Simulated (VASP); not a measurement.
Crystal: NiS2.

```
Ni S
1.0
     0.00000    2.83967    2.83967
     2.83967    0.00000    2.83967
     2.83967    2.83967    0.00000
Ni S
1 2
Direct
  0.00000 0.00000 0.00000
  0.25000 0.25000 0.25000
  0.75000 0.75000 0.75000
```

The cell was built by a generator and needn't be a form met in nature.

Base run:

| Quantity | Value |
| --- | --- |
| Program | VASP 6.6.1 |
| Functional | r2SCAN |
| Potentials or basis | VASP PAW PBE potentials, release 64 (Ni, S) |
| Cutoff | 520 eV |
| k mesh | 6 × 6 × 6 |
| Occupations | fermi-dirac, width 0.02 eV |
| Spin | no spin polarisation |

Its results: band gap on the k mesh none (metal or under the smearing width); pressure -0.2 GPa.

Question: The run is repeated on the same cell with these changes: spin from no spin polarisation to collinear spin, twin_end start; further incar settings from ALGO = Normal; EDIFF = 1e-06; NBANDS = 18 to ALGO = Normal; EDIFF = 1e-06; NBANDS = 22. What comes out?

Answer: Band gap on the k mesh none (metal or under the smearing width); pressure 0.9 GPa; net moment 1.00 μB per cell; site moments Ni +0.77; S +0.09 μB.

Caveats: the PAW data sets were made with another functional, which shifts forces and pressure a little; a cell with one magnetic atom can't hold antiferromagnetic order, which such compounds often take (some runs).

Not every run made on this cell is shown here.

Time and hardware: of two timed runs behind this (r2SCAN single point; inputs of 3 atoms), the shorter took 55 s of wall time and the longer 2.2 min, on one MPI rank of Intel Xeon Platinum 8488C (Sapphire Rapids). Launch command: `mpirun -np 1 vasp_std > vasp.out`. The hosts were shared with other jobs, which can slow a run.
